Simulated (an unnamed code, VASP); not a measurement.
# Cross-check of LaAs between VASP and the unnamed code, part 2 of 2

Aim: how closely do two programs agree when they are given the same cell, functional and k mesh? The cell is taken from a series of runs on this material, whose earlier steps may have relaxed, scaled, displaced or heated it; both programs get it as it stands.

VASP 6.6.1 and the unnamed code.

So far: Starting point; VASP: single point, HSE06.

### Step 3. The unnamed code: single point, HSE06

Level of this step: the unnamed code beside VASP: Kohn-Sham DFT, plane waves, HSE06 (unnamed code).

The unnamed code runs on its default PAW (the set named soft_2) files.

The same cell, functional, mesh and smearing now go to the unnamed code, which takes its cutoff from its data sets.

input.yaml reads:

```yaml
crystal:
  lattice:
    - [4.3494138111, 0.0, 0.0]
    - [0.0, 4.3494138111, 0.0]
    - [0.0, 0.0, 47.2]
  atoms:
    - { symbol: La, position: [0.0, 0.0, 0.3736565036] }
    - { symbol: As, position: [0.5, 0.5, 0.3727408236] }
    - { symbol: La, position: [0.5, 0.5, 0.4360917543] }
    - { symbol: As, position: [0.0, 0.0, 0.4358740432] }
    - { symbol: La, position: [0.0, 0.0, 0.5] }
    - { symbol: As, position: [0.5, 0.5, 0.5] }
    - { symbol: La, position: [0.5, 0.5, 0.5639082457] }
    - { symbol: As, position: [0.0, 0.0, 0.5641259568] }
    - { symbol: La, position: [0.0, 0.0, 0.6263434964] }
    - { symbol: As, position: [0.5, 0.5, 0.6272591764] }
  periodic: [true, true, false]
kpoints:
  mp_grid: { grid: [2, 2, 1] }
hamiltonian:
  xc: hse06
scf:
  occupations: { method: fermi_dirac, width: 0.03 }
  n_extra_bands: 7
output:
  eigenvalues: true
```

On the command line:

```bash
$ dft run input.yaml --threads 4 --pin off --max-ram 17510MiB --backend cpu --events-out ev --progress --plain --runs-dir out
```

Numbers of over 12 decimals in the logs are rounded to 6 here.

Log:

```text
scf.n_extra_bands = 7 over 65 filled bands (N_el = 130.0): the run solves 72 bands
exact exchange: scf.exx.singularity resolves to wigner_seitz, which cuts the screened interaction at the faces of the exchange supercell's Wigner-Seitz cell, so that each pair interacts once, at the shortest of its separations (the periodic images that this leaves out come, for a point-like exchange hole, to about 0.018 eV on a filled level). The cut falls within the interaction's reach, and what an exchange supercel [...]
Engine: dft, aarch64-unknown-linux-gnu
Pseudopotentials: kind: paw
Pseudopotential: La, paw, valence charge 11, recommended cutoff 420 eV (normal), La.paw
Pseudopotential: As, paw, valence charge 15, recommended cutoff 420 eV (normal), As.paw
Functional definition: HSE06
  parameter a = 0.25
  parameter omega = 0.11/bohr
  exchange = pbe_x - a*pbe_x_sr(omega) + a*exact_x_sr(omega)
  correlation = pbe_c
Crystal: 10 atoms, lattice volume = 892.901 Å³
Basis set: ecut = 420 eV, 17485 PW (Γ)
Bands: 72, of which v1, the nominal top of the filled ones, is band 65 counted from 1 (64 counted from 0)
Symmetry: 16 space group operations
Space group: P4/mmm (ITA 123), of the structure as read, at distance tolerance 9.6e-5 Å
k-points: 3 of 4
Non-local potential: La, projectors of the file, l = 0: 3, l = 1: 2, l = 2: 2, l = 3: 3
Non-local potential: As, projectors of the file, l = 0: 2, l = 1: 2, l = 2: 3, l = 3: 1
PAW form: soft (Blöchl's): semilocal exchange-correlation on the pseudo side does not see the compensation charge
PAW frozen core: La, regenerated for the run's functional, and the local potential with it (the file was generated under x = pbe(κ = 0.804, μ = 0.219515), c = pbe(β = 0.066725))
PAW frozen core: As, regenerated for the run's functional, and the local potential with it (the file was generated under x = pbe(κ = 0.804, μ = 0.219515), c = pbe(β = 0.066725))
PAW one-centre angular grid: La, 590 points (default); XC on 64 Gauss nodes
PAW one-centre angular grid: As, 590 points (default); XC on 64 Gauss nodes
Initial density: superposition of atomic densities (neutral atoms: chi_scale 0, normalization atom), corrected by the library's trained network
Initial wavefunctions: pseudopotential atomic-orbital guess
Functional: x = pbe(κ = 0.804, μ = 0.219515), c = pbe(β = 0.066725), warm-up for x = pbe(κ = 0.804, μ = 0.219515) + 0.25 (exact − pbe) at short range (hse, ω = 0.207870 Å⁻¹), c = pbe(β = 0.066725); HSE06 as pw.x's `hse` composes it (authors' and Libxc's form: `xc: wpbeh`)
SCF iter   1: F=—  HF=-55543.409859 eV  |F-HF|=—  |Δ(HF+E_count)|=         —  Δρ=3.04e-3  dr2=4.16e-1  ethr=1.77e-3  ⟨swp⟩=9.3  Hψ=1071  notcnv=0
preconditioner: auto → none  [insulator: Δε(μ)=0.110 eV  Ē_g=10.359 eV  σ=0.030 eV  W_gap=0.58  n_scr=112 (ndim 8)  ℏωp=10.4 eV  f_vac=0.654  D(μ)=13.56/eV (n_scr^D=76)]
SCF iter   2: F=—  HF=-55544.816873 eV  |F-HF|=—  |Δ(HF+E_count)|=    1.41e0  Δρ=1.08e-2  dr2=3.76e1  ethr=3.20e-4  ⟨swp⟩=14.7  Hψ=848  notcnv=0  recentre
SCF iter   3: F=—  HF=-55543.434808 eV  |F-HF|=—  |Δ(HF+E_count)|=    1.38e0  Δρ=2.61e-3  dr2=7.06e-1  ethr=3.20e-4  ⟨swp⟩=8.3  Hψ=747  notcnv=0  defer=13
SCF iter   4: F=—  HF=-55543.406797 eV  |F-HF|=—  |Δ(HF+E_count)|=   2.80e-2  Δρ=1.87e-3  dr2=6.24e-2  ethr=3.20e-4  ⟨swp⟩=7.3  Hψ=475  notcnv=0  defer=5
SCF iter   5: F=—  HF=-55543.401939 eV  |F-HF|=—  |Δ(HF+E_count)|=   4.86e-3  Δρ=1.26e-3  dr2=2.04e-2  ethr=4.80e-5  ⟨swp⟩=12.0  Hψ=592  notcnv=1  defer=7
SCF iter   6: F=—  HF=-55543.401201 eV  |F-HF|=—  |Δ(HF+E_count)|=   7.38e-4  Δρ=5.93e-4  dr2=7.02e-3  ethr=1.57e-5  ⟨swp⟩=10.0  Hψ=573  notcnv=0  defer=5
SCF iter   7: F=—  HF=-55543.401419 eV  |F-HF|=—  |Δ(HF+E_count)|=   2.18e-4  Δρ=3.47e-4  dr2=4.91e-3  ethr=5.40e-6  ⟨swp⟩=7.3  Hψ=520  notcnv=0  defer=7
SCF iter   8: F=—  HF=-55543.401281 eV  |F-HF|=—  |Δ(HF+E_count)|=   1.38e-4  Δρ=1.83e-4  dr2=1.01e-3  ethr=3.77e-6  ⟨swp⟩=9.0  Hψ=478  notcnv=0  defer=4
[...]
SCF iter   6: F=—  HF=-55572.889760 eV  |F-HF|=—  |Δ(HF+E_count)|=   3.75e-3  Δρ=4.32e-4  dr2=1.42e-2  ethr=1.64e-8  ⟨swp⟩=6.7  Hψ=888  notcnv=0  defer=4
SCF iter   7: F=—  HF=-55572.889042 eV  |F-HF|=—  |Δ(HF+E_count)|=   7.19e-4  Δρ=1.18e-4  dr2=1.84e-3  ethr=1.64e-8  ⟨swp⟩=6.3  Hψ=815  notcnv=0
[...]
SCF 3 stopped early in 14 iterations: F = -55572.892106 eV  dr2 = 6.48e-4
  greatest PAW one-centre occupation: 0.999 electrons in one spin orbital (limit 2), on the As atom at site 9 (counted from 0), in its partial waves of l = 2
hybrid outer 2: dexx = +1.679e-2 eV, tail = 3.79e-3 eV, Δε = 1.36e-1 eV (about 4.85e-2 eV left of the loop's levels)
Exchange kernel: α = 0.2500, screened, ω = 0.2079 Å⁻¹, Wigner–Seitz truncation, v(0) = 892.3141 eV·Å³, q-mesh 2×2×1, nearest image of the exchange supercell L = 8.70 Å, pair-density grid 20×20×200, without the augmentation charges, whose exchange is taken in its separable form by FFT convolution over the k-point mesh (sized by the pseudopotential files, 30×30×320 at the most)
Frozen-core exchange: fock
[...]
preconditioner: auto → none  [insulator: Δε(μ)=0.074 eV  Ē_g=6.256 eV  σ=0.030 eV  W_gap=0.53  n_scr=112 (ndim 8)  ℏωp=7.9 eV  f_vac=0.654  D(μ)=8.02/eV (n_scr^D=18)]
[...]
SCF iter   6: F=—  HF=-55572.893684 eV  |F-HF|=—  |Δ(HF+E_count)|=   2.01e-4  Δρ=2.18e-5  dr2=1.82e-5  ethr=3.36e-8  ⟨swp⟩=6.3  Hψ=719  notcnv=0  defer=1
SCF iter   7: F=—  HF=-55572.893685 eV  |F-HF|=—  |Δ(HF+E_count)|=   1.60e-6  Δρ=1.36e-5  dr2=8.01e-6  ethr=1.21e-8  ⟨swp⟩=4.7  Hψ=445  notcnv=0  defer=4
SCF iter   8: F=—  HF=-55572.893695 eV  |F-HF|=—  |Δ(HF+E_count)|=   9.53e-6  Δρ=5.85e-6  dr2=8.89e-6  ethr=2.80e-9  ⟨swp⟩=6.7  Hψ=667  notcnv=0  defer=3
iter 9 solved again at ethr=2.40e-10 eV; its pass at ethr=2.80e-9 eV (dr2=3.12e-7 eV) is discarded
SCF iter   9: F=-55572.893696 eV  HF=-55572.893696 eV  |F-HF|=2.78e-7  |Δ(HF+E_count)|=   1.60e-6  Δρ=2.82e-6  dr2=5.07e-7  ethr=2.40e-10  ⟨swp⟩=6.3  Hψ=1105  notcnv=0  defer=6
SCF 4 stopped early in 9 iterations: F = -55572.893696 eV  dr2 = 5.07e-7
  greatest PAW one-centre occupation: 0.999 electrons in one spin orbital (limit 2), on the As atom at site 1 (counted from 0), in its partial waves of l = 2
hybrid outer 3: dexx = +1.553e-3 eV, tail = 2.45e-4 eV, Δε = 3.10e-2 eV (about 1.59e-3 eV left of the loop's levels)
Exchange kernel: α = 0.2500, screened, ω = 0.2079 Å⁻¹, Wigner–Seitz truncation, v(0) = 892.3141 eV·Å³, q-mesh 2×2×1, nearest image of the exchange supercell L = 8.70 Å, pair-density grid 20×20×200, without the augmentation charges, whose exchange is taken in its separable form by FFT convolution over the k-point mesh (sized by the pseudopotential files, 30×30×320 at the most)
Frozen-core exchange: fock
SCF iter   1: F=—  HF=-55572.893692 eV  |F-HF|=—  |Δ(HF+E_count)|=         —  Δρ=4.08e-6  dr2=7.65e-7  ethr=5.87e-9  ⟨swp⟩=12.0  Hψ=541  notcnv=1
preconditioner: auto → none  [insulator: Δε(μ)=0.096 eV  Ē_g=6.216 eV  σ=0.030 eV  W_gap=0.65  n_scr=112 (ndim 8)  ℏωp=7.9 eV  f_vac=0.654  D(μ)=6.50/eV (n_scr^D=16)]
SCF iter   2: F=—  HF=-55572.893693 eV  |F-HF|=—  |Δ(HF+E_count)|=   1.72e-6  Δρ=1.03e-5  dr2=2.97e-5  ethr=5.78e-10  ⟨swp⟩=9.3  Hψ=584  notcnv=0  recentre
SCF iter   3: F=—  HF=-55572.893692 eV  |F-HF|=—  |Δ(HF+E_count)|=   1.67e-6  Δρ=2.30e-6  dr2=2.55e-7  ethr=5.78e-10  ⟨swp⟩=7.3  Hψ=559  notcnv=0
SCF iter   4: F=—  HF=-55572.893692 eV  |F-HF|=—  |Δ(HF+E_count)|=   3.74e-9  Δρ=9.51e-7  dr2=1.39e-7  ethr=1.92e-10  ⟨swp⟩=4.0  Hψ=442  notcnv=0  defer=5
SCF iter   5: F=-55572.893692 eV  HF=-55572.893692 eV  |F-HF|=4.41e-8  |Δ(HF+E_count)|=   6.61e-9  Δρ=7.01e-7  dr2=5.87e-8  ethr=8.90e-11  ⟨swp⟩=5.0  Hψ=457  notcnv=0  defer=5
SCF 5 converged in 5 iterations: F = -55572.893692 eV  dr2 = 5.87e-8
hybrid outer 4: dexx = +8.386e-8 eV, tail = 1.69e-7 eV, Δε = 5.28e-4 eV (about 5.16e-4 eV left of the loop's levels)
hybrid SCF converged: 4 outer / 41 inner (+20 warm-up), last move |dexx| = 8.39e-8 eV, tail = 1.69e-7 eV
Stability not checked: this state was not tested for a lower state beside it, because the functional holds exact exchange (a hybrid, or Hartree-Fock), whose exchange loop this test does not read (fock_operator; see scf.lower_state_search)
Free energy (F): -55572.893692 eV
Frozen-core exchange: fock
Harris-Foulkes:  -55572.893692 eV  (|F-HF|=4.41e-8)
Internal energy: -55572.874389 eV  (E = F + TS)
E sigma→0 (E₀):  -55572.884040 eV
Entropy (-TS):   -0.019302 eV (-1.930 meV/atom)
Fermi energy:    -3.865755 eV
--- Per-component energies (eV) ---
  E_band       = -3401.682700
  E_kinetic    = 1476.058971
  E_local      = -566907.442458  (includes V_loc(G=0)·N_el)
  E_nonlocal   = -2883.714655
  E_hartree    = 282750.314519
  E_xc         = -886.645595
  E_vxc        = -914.254601  (∫ρ·V_xc dr)
  E_exx        = -415.380265  (= α·E_x^exact, valence–valence)
  E_paw        = -36074.278633  (= ΣΔE_a)
  E_vpaw       = 1157.690693  (= ΣTr[D̂ρ^β])
  E_aug_tail   = 0.000041  (compensation charges beyond the density's cutoff)
  E_ewald      = 267372.865216
  E_core_change = -4.651531  (= ΣΔE_core)
  E_smearing   = -0.019302  (= −TS)
  E_closure    = -0.000000  (closes the sum)
  Σ components = -55572.893692   (vs F -55572.893692, Δ=0.00e0)
--- Band table (eV) ---
  k-point 0: bands = [... 61 lower, -4.0874, -4.0874, -3.9265, -3.9265, -3.8304, -3.5586, -3.1097, -2.5076, ... 3 higher]
  k-point 1: bands = [... 61 lower, -5.8272, -5.5399, -5.3623, -5.1694, -1.1433, -0.9271, -0.6344, -0.5968, ... 3 higher]
  k-point 2: bands = [... 61 lower, -4.6274, -4.4984, -4.4984, -4.0654, -3.4675, -3.4675, -2.3936, -2.3936, ... 3 higher]
  the weakly bound empty levels are not read free of the cell's end (exact_exchange)
```

Run time: 4.6 min. Hardware: 4 threads of Arm Neoverse V2, shared host; peak memory 2.4 GiB.

The column dr2 measures how far the density is from self-consistency, as an energy; F and HF (Harris–Foulkes) agree once it is small.

### Step 4. Comparison

Known differences besides the potentials themselves: exact exchange at q = 0 is treated differently, which shows on coarse meshes; VASP keeps PBE cores, the unnamed code makes them for the functional; the unnamed code cuts the interaction across the vacuum, VASP repeats the sheet with a dipole correction (LDIPOL); the data sets hold 130 valence electrons in the unnamed code (on its default PAW (the set named soft_2) files) and 80 in VASP; the cutoff is 420 eV in the unnamed code and 400 eV in VASP; VASP takes a coarser grid for exact exchange (PRECFOCK = Fast). Total energies have different zeros and are not compared.

The two programs side by side:

| quantity | unnamed code | VASP | difference |
| --- | --- | --- | --- |
| gap on the k mesh (eV) | 0.096 | 0.188 | -0.092 |

A gap on the mesh is an upper bound, since the band edges may lie between its points. Where the cell holds vacuum, a pressure given here is an average over it and none of the material.

### Step 5. What came out

- difference in gap on the k mesh (single point, HSE06): -0.092 eV

What this shows: The difference in gap on the k mesh is -0.092 eV (single point, HSE06), beyond the 0.08 eV picked in this series as the mark of a large difference. The data sets hold unlike numbers of valence electrons (130 in the unnamed code and 80 in VASP), so part of the differences may come from the potentials. What causes the difference of the single point, HSE06 pair stays open here. Such differences can come from data sets, numerical settings and the points named under the comparisons, not from the functional's error against experiment.

[Lines on the potential files, build, host, timing and source positions are cut from VASP's logs without a mark.]

[Logs are printed without paths, hosts, clocks, repeated set-up lines and the standing remarks that a program may print on its own settings, such as how far it seeks lower states.]

[Hosts, paths, dates, database ids (printed as entryN), source tags and the programs' standing remarks are cut or masked in the printed files.]

[VASP runs that did not converge can be left out without a line of their own.]
